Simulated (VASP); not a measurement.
# Settings for MgO: gap renormalisation by electron-phonon coupling

MgO, Fm-3m (no. 225), 2 atoms in the cell. LDA, electron-phonon self-energy by perturbation theory (Fan-Migdal and Debye-Waller); PAW potentials Mg, O (LDA set). VASP 6.6.1.

Wanted: zero-point change of the fundamental gap within 12 %; change of the fundamental gap at 300 K within 12 %.

The series start from Empty bands in the sum (ELPH_NBANDS): all (-2); Cutoff of the last step (eV), with NGX, NGY, NGZ typed as the potential's grid: 520; Dense mesh (KPOINTS_ELPH): 6x6x6; ELPH_SELFEN_DELTA: 0.01; SCF mesh of the last step: 8x8x8; Supercell: 3x3x3; KPOINTS_OPT_MODE: 2; ENCUTLR: 50. Each series keeps the choices made before it, and each single choice may use up half of a tolerance.

## Empty bands in the sum (ELPH_NBANDS)

| Empty bands in the sum (ELPH_NBANDS) | Zero-point change of the fundamental gap (meV) | Change of the fundamental gap at 300 K (meV) | Time of the last step (s) |
|---|---|---|---|
| 8 per atom | -242.2 | -305.2 | 5.0 |
| 25 per atom | -239.2 | -284.5 | 5.8 |
| 80 per atom | -301 | -374.3 | 7.2 |
| all (-2) (reference) | -216.6 | -259 | 13 |

Chosen: all (-2); the one before it in the list is off by more than half of the tolerance.

## Cutoff of the last step (eV), with NGX, NGY, NGZ typed as the potential's grid

| Cutoff of the last step (eV), with NGX, NGY, NGZ typed as the potential's grid | Zero-point change of the fundamental gap (meV) | Change of the fundamental gap at 300 K (meV) | Time of the last step (s) |
|---|---|---|---|
| 280 | -260.1 | -318.9 | 7.0 |
| 340 | -226.2 | -275.8 | 7.9 |
| 400 | -221.3 | -265 | 11 |
| 460 | -225.2 | -269.5 | 12 |
| 520 (reference) | -216.6 | -259 | 13 |

Chosen: 400, the loosest value from which every tighter one stays within half of the tolerance.

## Dense mesh (KPOINTS_ELPH)

| Dense mesh (KPOINTS_ELPH) | Zero-point change of the fundamental gap (meV) | Change of the fundamental gap at 300 K (meV) | Time of the last step (s) |
|---|---|---|---|
| 3x3x3 | -147.7 | -178.1 | 6.2 |
| 5x5x5 | -199.4 | -238.5 | 8.5 |
| 6x6x6 | -221.3 | -265 | 11 |
| 8x8x8 | -256.6 | -311.5 | 18 |
| 10x10x10 | -285.1 | -322.2 | 36 |
| 13x13x13 | -319.3 | -367.9 | 71 |
| 16x16x16 (reference) | -345.8 | -395.1 | 118 |

Chosen: 16x16x16; the next looser run is off by more than half of the tolerance, so convergence isn't shown beyond this value.

## ELPH_SELFEN_DELTA

| ELPH_SELFEN_DELTA | Zero-point change of the fundamental gap (meV) | Change of the fundamental gap at 300 K (meV) | Time of the last step (s) |
|---|---|---|---|
| 0.2 | -261.9 | -302.3 | 100 |
| 0.1 | -309.1 | -354.3 | 96 |
| 0.05 | -334.2 | -382.2 | 104 |
| 0.02 | -344.2 | -393.5 | 98 |
| 0.01 (reference) | -345.8 | -395.1 | 118 |

Chosen: 0.05.

## SCF mesh of the last step

| SCF mesh of the last step | Zero-point change of the fundamental gap (meV) | Change of the fundamental gap at 300 K (meV) | Time of the last step (s) |
|---|---|---|---|
| 3x3x3 | -333.2 | -381.3 | 101 |
| 5x5x5 | -334.1 | -382.2 | 115 |
| 6x6x6 | -334.1 | -382.2 | 117 |
| 8x8x8 | -334.2 | -382.2 | 104 |
| 11x11x11 (reference) | -334.2 | -382.2 | 106 |

Chosen: 3x3x3.

## All choices together

| Input | Zero-point change of the fundamental gap (meV) | Change of the fundamental gap at 300 K (meV) |
|---|---|---|
| explicit switches alone: default bands, mesh and broadening (naive) | -254.8 | -306.9 |
| chosen settings | -333.2 | -381.3 |
| reference settings throughout | -340.9 | -388.6 |

The chosen settings stay within the tolerance of the reference run, but the reference itself isn't shown to be converged in: Dense mesh (KPOINTS_ELPH), KPOINTS_OPT_MODE, ENCUTLR.

## The input

INCAR.step1:
```
SYSTEM = MgO
PREC = Accurate
ENCUT = 520
EDIFF = 1E-8
LREAL = .False.
LASPH = .True.
LWAVE = .False.
LCHARG = .False.
ALGO = Normal
NELM = 100
ISMEAR = 0
SIGMA = 0.01
EFERMI = MIDGAP
GGA = CA
IBRION = 2
ISIF = 3
NSW = 60
EDIFFG = -0.001
```

INCAR.step2, as INCAR.step1 but for:
```
- IBRION = 2
- ISIF = 3
- NSW = 60
- EDIFFG = -0.001
+ LEPSILON = .True.
```

INCAR.step3:
```
SYSTEM = MgO
PREC = Accurate
ENCUT = 520
EDIFF = 1E-7
LREAL = .False.
LASPH = .True.
LWAVE = .False.
LCHARG = .False.
ALGO = Normal
NELM = 100
ISMEAR = 0
SIGMA = 0.01
EFERMI = MIDGAP
GGA = CA
IBRION = 6
NFREE = 2
POTIM = 0.015
NSW = 1
ELPH_POT_GENERATE = .True.
ELPH_POT_LATTICE = 0.0000000000 2.0728872499 2.0728872499 2.0728872499 0.0000000000 2.0728872499 2.0728872499 2.0728872499 0.0000000000
PHON_DIELECTRIC = 3.09296 0.00000 0.00000 0.00000 3.09296 0.00000 0.00000 0.00000 3.09296
PHON_BORN_CHARGES = 1.94858 0.00000 0.00000 0.00000 1.94858 0.00000 0.00000 0.00000 1.94858 -1.94858 0.00000 0.00000 0.00000 -1.94858 0.00000 0.00000 0.00000 -1.94858
KPAR = 2
```

INCAR.step4:
```
SYSTEM = MgO
PREC = Accurate
ENCUT = 400
EDIFF = 1E-8
LREAL = .False.
LASPH = .True.
LWAVE = .False.
LCHARG = .False.
ALGO = Normal
NELM = 100
ISMEAR = 0
SIGMA = 0.01
EFERMI = MIDGAP
GGA = CA
ELPH_MODE = RENORM
ELPH_IGNORE_IMAG_PHONONS = .True.
ELPH_SELFEN_TEMPS = 0 100 200 300 400 500 600
ELPH_SELFEN_DELTA = 0.05
KPAR = 8
ELPH_NBANDS = -2
KPOINTS_OPT_MODE = 2
ENCUTLR = 50
NGX = 24
NGY = 24
NGZ = 24
```

KPOINTS.step1:
```
k-points
0
Gamma
  12 12 12
```

KPOINTS.step2:
```
k-points
0
Gamma
  13 13 13
```

KPOINTS.step3:
```
Automatic mesh
0
Gamma
  2 2 2
  0 0 0
```

KPOINTS.step4:
```
Automatic mesh
0
Gamma
  3 3 3
  0 0 0
```

KPOINTS_ELPH:
```
Automatic mesh
0
Gamma
  16 16 16
  0 0 0
```

POSCAR.step1:
```
MgO
1.0
    0.0000000000      2.0970013927      2.0970013927
    2.0970013927      0.0000000000      2.0970013927
    2.0970013927      2.0970013927      0.0000000000
Mg O
1 1
Direct
    0.0000000000      0.0000000000      0.0000000000
    0.5000000000      0.5000000000      0.5000000000
```

POSCAR.step2:
```
Mg O
 1.0000000000000000
     0.0000000000000000    2.0728872498840891    2.0728872498840891
     2.0728872498840891    0.0000000000000000    2.0728872498840891
     2.0728872498840891    2.0728872498840891    0.0000000000000000
 Mg  O
   1   1
Direct
  0.0000000000000000  0.0000000000000000 -0.0000000000000000
  0.5000000000000000  0.5000000000000000  0.5000000000000000
```

POSCAR.step3:
```
Mg O
 1.0000000000000000
     0.0000000000000000    6.2186617496522674    6.2186617496522674
     6.2186617496522674    0.0000000000000000    6.2186617496522674
     6.2186617496522674    6.2186617496522674    0.0000000000000000
 Mg  O
  27  27
Direct
  0.0000000000000000  0.0000000000000000 -0.0000000000000000
 -0.0000000000000001 -0.0000000000000001  0.3333333333333334
 -0.0000000000000001 -0.0000000000000001  0.6666666666666669
  0.0000000000000000  0.3333333333333334 -0.0000000000000000
 -0.0000000000000001  0.3333333333333333  0.3333333333333334
 -0.0000000000000003  0.3333333333333331  0.6666666666666670
  0.0000000000000000  0.6666666666666669 -0.0000000000000000
 -0.0000000000000001  0.6666666666666667  0.3333333333333334
 -0.0000000000000001  0.6666666666666666  0.6666666666666667
  0.3333333333333334  0.0000000000000000 -0.0000000000000000
  0.3333333333333333 -0.0000000000000001  0.3333333333333334
  0.3333333333333331 -0.0000000000000003  0.6666666666666670
  0.3333333333333334  0.3333333333333334 -0.0000000000000000
  0.3333333333333333  0.3333333333333333  0.3333333333333334
  0.3333333333333332  0.3333333333333332  0.6666666666666669
  0.3333333333333334  0.6666666666666669 -0.0000000000000000
  0.3333333333333334  0.6666666666666669  0.3333333333333335
  0.3333333333333332  0.6666666666666666  0.6666666666666667
  0.6666666666666669  0.0000000000000000 -0.0000000000000000
  0.6666666666666669  0.0000000000000000  0.3333333333333333
  0.6666666666666666 -0.0000000000000001  0.6666666666666667
  0.6666666666666669  0.3333333333333334 -0.0000000000000000
  0.6666666666666669  0.3333333333333334  0.3333333333333335
  0.6666666666666666  0.3333333333333332  0.6666666666666667
  0.6666666666666669  0.6666666666666669 -0.0000000000000000
  0.6666666666666667  0.6666666666666667  0.3333333333333334
  0.6666666666666666  0.6666666666666666  0.6666666666666667
  0.1666666666666667  0.1666666666666667  0.1666666666666667
  0.1666666666666667  0.1666666666666667  0.4999999999999999
  0.1666666666666665  0.1666666666666665  0.8333333333333336
  0.1666666666666667  0.4999999999999999  0.1666666666666667
  0.1666666666666665  0.4999999999999998  0.5000000000000002
  0.1666666666666665  0.4999999999999998  0.8333333333333335
  0.1666666666666667  0.8333333333333335  0.1666666666666667
  0.1666666666666665  0.8333333333333335  0.5000000000000001
  0.1666666666666665  0.8333333333333334  0.8333333333333335
  0.4999999999999999  0.1666666666666666  0.1666666666666667
  0.4999999999999998  0.1666666666666665  0.5000000000000002
  0.4999999999999998  0.1666666666666665  0.8333333333333335
  0.4999999999999999  0.4999999999999999  0.1666666666666667
  0.4999999999999999  0.4999999999999999  0.4999999999999999
  0.4999999999999998  0.4999999999999998  0.8333333333333335
  0.4999999999999999  0.8333333333333335  0.1666666666666667
  0.5000000000000000  0.8333333333333335  0.5000000000000001
  0.4999999999999998  0.8333333333333334  0.8333333333333335
  0.8333333333333335  0.1666666666666667  0.1666666666666667
  0.8333333333333338  0.1666666666666667  0.5000000000000000
  0.8333333333333334  0.1666666666666665  0.8333333333333335
  0.8333333333333335  0.4999999999999999  0.1666666666666667
  0.8333333333333335  0.5000000000000000  0.5000000000000001
  0.8333333333333334  0.4999999999999998  0.8333333333333335
  0.8333333333333336  0.8333333333333336  0.1666666666666666
  0.8333333333333335  0.8333333333333335  0.5000000000000001
  0.8333333333333334  0.8333333333333334  0.8333333333333335
```

Commands (each step's output is kept before the next begins):
```
cat potpaw_LDA.64/Mg/POTCAR potpaw_LDA.64/O/POTCAR > POTCAR
cp INCAR.step1 INCAR
cp KPOINTS.step1 KPOINTS
cp POSCAR.step1 POSCAR
mpirun -np 8 vasp_std > vasp.out
cp CONTCAR POSCAR
cp INCAR.step2 INCAR
cp KPOINTS.step2 KPOINTS
cp POSCAR.step2 POSCAR
mpirun -np 8 vasp_std > vasp.out
cp INCAR.step3 INCAR
cp KPOINTS.step3 KPOINTS
cp POSCAR.step3 POSCAR
mpirun -np 8 vasp_std > vasp.out
cp CONTCAR_ELPH POSCAR
cp INCAR.step4 INCAR
cp KPOINTS.step4 KPOINTS
mpirun -np 8 vasp_std > vasp.out
```

Limits: In a polar crystal the result changes slowly with the q mesh; points of the mesh where the interpolated phonons come out imaginary (near Gamma, with a small supercell) are skipped; the supercell of the potential isn't shown to be converged; the gap is that between points of the mesh, which can miss the true band edges.

The chosen input took VASP 6.6.1 992 s on 8 cores (Intel Xeon Platinum 8375C @ 2.90GHz (Ice Lake)), a shared host.

## An input that fails: zero broadening gives no real part

It runs to its end, but against the unchanged starting input it is off by 298 % in the zero-point change of the fundamental gap, 350 % in the change of the fundamental gap at 300 K.

Changes against the starting input:
```
(step 4)
- ELPH_SELFEN_DELTA = 0.01
+ ELPH_SELFEN_DELTA = 0.0
```
